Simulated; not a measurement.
Put NaPtSe₂ in P-6m2 (No. 187): Na on 1b; Pt on 1e; Se on 2h. Recipe of this trial structure of NaPtSe₂: Na between sheets of the NbSe2 type, stage 1 (host PtSe2; sites filled 1 of 1). A sheet's type names the database crystal that the layer was cut from.

Level of theory: DFT PBE, scalar-relativistic, plane waves, PAW. Cutoff 420 eV, Γ-centred mesh, Gaussian smearing, no spin polarisation.

The zero of energy is the elements' standard structures at the same level; no fitted shifts are applied.

Q: Predict the relaxed structure.

A:

Space group P-6m2 (No. 187). a = 3.726 Å, b = 3.726 Å, c = 7.460 Å, α = 90.00°, β = 90.00°, γ = 120.00°
| atom | site | symmetry | x | y | z |
| --- | --- | --- | --- | --- | --- |
| Na | 1b | -6m2 | 0.0000 | 0.0000 | 0.5000 |
| Pt | 1e | -6m2 | 0.6667 | 0.3333 | 0.0000 |
| Se | 2h | 3m. | 0.3333 | 0.6667 | 0.2015 |

Around Na lie 6 Se at 3.10 Å; Pt has 6 Se at 2.62 Å; Se has 3 Pt at 2.62 Å, 1 Se at 3.01 Å and 3 Na at 3.10 Å. Another local minimum with the same sites may exist.

Q: Where does its energy lie, and is it a metal?

A: The energy over the elements is −0.25 eV/atom and the gap on the 15×15×6 mesh of the 4-atom cell is 0 eV (a metal). It lies below the elements, which doesn't yet make it stable against other compounds or structures.

The last run used Gaussian smearing of 0.10 eV. These runs have no spin–orbit coupling, which can matter for Pt. An odd number of electrons in the primitive cell allows no gap without spin; a larger cell or a magnetic state could open one. The cell is a metal run without spin; a magnetic state may lie lower. The reference form of Se is held partly by dispersion forces, which this level lacks. Symmetry constrained the relaxation, so the result can be a saddle point.

Wall time of the runs with 4 atoms in the input, where recorded: PBE single point, 6.6 s; PBE cell relaxation (2 runs), 66 s to 2.4 min each. They ran on one thread of Intel Xeon Platinum 8259CL (Skylake/Cascade Lake). Launch command: `dft run input.yaml --threads 1 --pin off --max-ram 2048MiB --backend cpu --events-out ev --progress --plain --runs-dir out`. Each time covers all that its run computed. The machines were shared, so the times are rough. The program was a development build.
